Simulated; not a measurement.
The calculation used DFT PBE, scalar-relativistic, plane waves, PAW. All cells share a 420 eV cutoff and Γ-centred k meshes spaced at most about 0.3 Å⁻¹ (about 0.25 or finer for metals, 2π included). No spin polarisation in the final relaxations.

These are static total energies at zero pressure. All come from trial cells, and lower structures may exist.

Question: Order these relaxed structures of YNb4N by energy, lowest first, with the energy over the lowest of them.
A.

```
CELL_PARAMETERS angstrom
4.84934 0.00000 0.00000
-2.42467 4.19965 0.00000
0.00000 0.00000 5.35454
ATOMIC_POSITIONS crystal
Y 0.00000 0.00000 0.50000
Nb 0.33333 0.66667 0.75143
Nb 0.33333 0.66667 0.24857
Nb 0.66667 0.33333 0.75143
Nb 0.66667 0.33333 0.24857
N 0.00000 0.00000 0.00000
```

B.

```
CELL_PARAMETERS angstrom
3.88209 0.00000 0.00000
0.00000 3.88209 0.00000
0.00000 0.00000 7.90809
ATOMIC_POSITIONS crystal
Y 0.50000 0.50000 0.50000
Nb 0.00000 0.50000 0.83326
Nb 0.50000 0.00000 0.83326
Nb 0.00000 0.50000 0.16674
Nb 0.50000 0.00000 0.16674
N 0.00000 0.00000 0.00000
```

C.

```
CELL_PARAMETERS angstrom
5.06174 0.00000 0.00000
0.00000 5.06174 0.00000
0.00000 0.00000 5.06174
ATOMIC_POSITIONS crystal
Y 0.50000 0.50000 0.50000
Nb 0.21568 0.21568 0.21568
Nb 0.21568 0.78432 0.78432
Nb 0.78432 0.78432 0.21568
Nb 0.78432 0.21568 0.78432
N 0.00000 0.00000 0.00000
```

D.

```
CELL_PARAMETERS angstrom
0.00000 3.90570 3.90570
3.90570 0.00000 3.90570
3.90570 3.90570 0.00000
ATOMIC_POSITIONS crystal
Y 0.25000 0.25000 0.25000
Nb 0.87818 0.87818 0.87818
Nb 0.87818 0.36546 0.87818
Nb 0.36546 0.87818 0.87818
Nb 0.87818 0.87818 0.36546
N 0.50000 0.50000 0.50000
```

Answer: B (0 meV/atom), A (466 meV/atom), D (759 meV/atom), C (909 meV/atom). Forms: B P4/mmm; A P6/mmm; D F-43m; C P-43m. Even the lowest lies +0.40 eV/atom against the elements.

A magnetic state wasn't ruled out in cells without spin, among them F-43m, P-43m. Cells relaxed within their symmetry can be saddle points. Some structure types and database cells were kept out of the candidates from the start, so a known form may be missing.

Cost: 4 of the runs behind this (PBE cell relaxation; inputs of 6 atoms) needed 62 s to 2.5 min of wall time each, on one thread of Arm Neoverse V1. Launch command: `dft run input.yaml --threads 1 --pin off --max-ram 2560MiB --backend cpu --events-out ev --progress --plain --runs-dir out`. The hosts were shared with other jobs. The program was a development build.
